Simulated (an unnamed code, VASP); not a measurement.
Two plane-wave programs on InAs

```
In As
1.0
     0.00000    3.09323    3.09323
     3.09323    0.00000    3.09323
     3.09323    3.09323    0.00000
In As
1 1
Direct
  0.00000 0.00000 0.00000
  0.25000 0.25000 0.25000
```

The cell was built by a generator and isn't the measured one.

Alike in both runs: functional PBE; k mesh 12 × 12 × 12; occupations gaussian, width 0.1 eV; no spin polarisation.

The unnamed code relaxed the structure, and its values are those at the end. VASP's run is a single point on that final structure, the one shown.

```csv
,VASP,unnamed code
version,VASP 6.6.1,unnamed code
potentials or method,"VASP PAW PBE potentials, release 64 (In_d, As)","scalar-relativistic, plane waves, PAW"
plane-wave cutoff (eV),520,420
valence electrons in the cell,18,28
```

|  | VASP | unnamed code | unnamed code less VASP |
| --- | --- | --- | --- |
| gap on the k mesh at the Fermi level (eV) | none | none | - |
| pressure (GPa) | 0.0 | 0.0 | -0.04 |

A gap of «none» marks a metal or a gap that the smearing closes. The two sets of potentials don't hold the same shells in valence.

Caveats: this crystal is a semiconductor, whose small gap the functional closes, so the metal is an error of the method.

Run times:

|  | unnamed code | VASP |
| --- | --- | --- |
| wall time | 3 s | not given |
| run on | 4 threads | 1 core |
| processor | AMD EPYC 9R45 (Zen 5) | Intel Xeon Platinum 8488C (Sapphire Rapids) |
| launch command | `dft run input.yaml --threads 4 --pin off --max-ram 10240MiB --backend cpu --events-out ev --progress --plain --runs-dir out` | `mpirun -np 1 vasp_std > vasp.out` |

Each run was timed once on a host shared with other jobs, which can slow it. The unnamed code's time covers its whole relaxation, of 5 steps. The unnamed code was a development build.
